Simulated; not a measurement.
Theory: DFT PBE, scalar-relativistic, plane waves, PAW. All cells share a 420 eV cutoff and Γ-centred k meshes spaced at most about 0.3 Å⁻¹ (about 0.25 or finer for metals, 2π included). No spin polarisation.

Temperature and zero-point effects are left out.

Compare these two cells of Mo₂Se₂S, each relaxed at this level.

A.

Space group P2_1/m (No. 11). a = 6.447 Å, b = 3.293 Å, c = 8.978 Å, α = 90.00°, β = 104.96°, γ = 90.00°
```csv
atom,site,symmetry,x,y,z
Mo,2e,m,0.1121,0.7500,0.6248
Mo,2e,m,0.3250,0.7500,0.0119
Se,2e,m,0.2797,0.2500,0.4814
Se,2e,m,0.0252,0.2500,0.8424
S,2e,m,0.4922,0.7500,0.8086
```

B.

Space group P-6m2 (No. 187). a = 3.336 Å, b = 3.336 Å, c = 10.538 Å, α = 90.00°, β = 90.00°, γ = 120.00°
```csv
atom,site,symmetry,x,y,z
Mo,2h,3m.,0.3333,0.6667,0.8576
Se,2g,3m.,0.0000,0.0000,0.6971
S,1a,-6m2,0.0000,0.0000,0.0000
```

Problem. Which is lower in energy, and by how much?

Solution. A is lower, by 96 meV/atom. A has space group P2_1/m (No. 11), 18.4 Å³/atom and no gap on its mesh; B has space group P-6m2 (No. 187), 20.3 Å³/atom and no gap. Counting S or Se atoms around Mo (for each partner element, those within 1.25 times its shortest distance or 1.15 times the sum of covalent radii, where it is the nearest in units of that sum or under 1.3), A and B both have Mo 6. Both come from invented guesses. The lowest form computed is the arrangement of A in a distorted form (P1), 9 meV/atom below it.

No dispersion correction is applied, so the spacing and binding between layers, chains or molecules are poorly described (P-6m2), and this can change margins and order among such cells. Cells relaxed within their symmetry can be saddle points. Some structure types and database cells were kept out of the candidates from the start, so a known form may be missing.
